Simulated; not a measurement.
A run on BaO in the h-MgO structure left the output below. The geometry is the r2SCAN minimum.

The cell:
```
CELL_PARAMETERS angstrom
4.53699 0.00000 0.00000
-2.26850 3.92915 0.00000
0.00000 0.00000 5.57930
ATOMIC_POSITIONS crystal
Ba 0.33333 0.66667 0.25000
Ba 0.66667 0.33333 0.75000
O 0.66667 0.33333 0.25000
O 0.33333 0.66667 0.75000
```

The log, with set-up remarks and timings taken out:
```
scf.n_extra_bands = 5 over 16 filled bands (N_el = 32.0): the run solves 21 bands
Functional definition: PBE
Crystal: 4 atoms, lattice volume = 99.460 Å³
Basis set: ecut = 420 eV, 1897 PW (Γ)
Symmetry: 24 space group operations
Space group: P63/mmc (ITA 194)
k-points: 28 of 216
preconditioner: auto → Resta (q_TF=auto, 2.258 Å⁻¹)  ε∞=3.6  [insulator: Δε(μ)=2.303 eV  σ=0.020 eV  ℏωp=19.7 eV]
SCF 1 converged in 7 iterations: F = -13039.061744 eV  dr2 = 2.29e-8
NSCF: frozen V_eff on 93 k-points
SCF converged after 7 iterations
Free energy (F): -13039.061744 eV
Fermi energy:    8.001014 eV
--- Per-component energies (eV) ---
  E_band       = -84.724297
  E_kinetic    = 690.070349
  E_local      = -1438.827258
  E_nonlocal   = 210.282088
  E_hartree    = 530.141016
  E_xc         = -487.720439
  E_vxc        = -464.709878
  E_paw        = -10766.947204
  E_vpaw       = -141.830749
  E_ewald      = -1776.065091
--- Forces (eV/Å), atoms counted from 1 ---
  atom   1  Ba      0.00000      0.00000      0.00000
  atom   2  Ba      0.00000      0.00000      0.00000
  atom   3  O       0.00000      0.00000      0.00000
  atom   4  O       0.00000      0.00000      0.00000
--- Stress (GPa, compression-positive) ---
        0.686626       0.000000       0.000000
        0.000000       0.686626       0.000000
        0.000000       0.000000       0.973510
  P = ⅓ Tr σ = 0.7823 GPa (7.823 kbar)
--- Band table (eV; the first three rows and the last of 28) ---
  k-point 0: bands = […, 5.3988, 5.3988, 5.8113, 5.8113, 6.3421, 6.8426, 9.1280, 11.5259, 11.5259, 12.3789, …]
  k-point 1: bands = […, 5.3962, 5.3962, 5.7556, 5.7556, 6.0311, 6.5635, 9.3567, 11.7646, 11.7646, 12.0302, …]
  k-point 2: bands = […, 5.4147, 5.4147, 5.5851, 5.6246, 5.6246, 5.9789, 9.8532, 11.2755, 12.3756, 12.3756, …]
  k-point 27: bands = […, 5.2034, 5.2034, 5.6458, 5.6458, 6.6438, 6.6438, 10.2405, 10.2405, 12.7123, 12.7123, …]
```

**Question.** Which of these blocks stood in the input: relax, gw, phonons, dielectric, magnetization (spin_orbit)?

**Answer.** None of them. A single point prints forces and stress when the output block asks for them.

**Question.** Which k mesh was typed?

**Answer.** 6×6×6, Γ-centred.

**Question.** How were the bands filled?

**Answer.** With smearing of width σ = 0.02 eV (Fermi-Dirac in this run).

Run as `dft run input.yaml --threads 2 --pin off --max-ram 2211MiB --backend cpu --events-out ev --progress --plain --runs-dir out`.

Values at 0 K without nuclear motion; spin polarisation is off, and the phase may be a hypothetical one.

The runs are scalar-relativistic, without spin-orbit coupling.

Wall-clock times with 4 atoms in the input: PBE band structure, 13 s; PBE relaxation, 35 s; r2SCAN relaxation, 53 s. They ran on 2 threads (processor not recorded). Each time covers all that its run computed. The program was a development build.
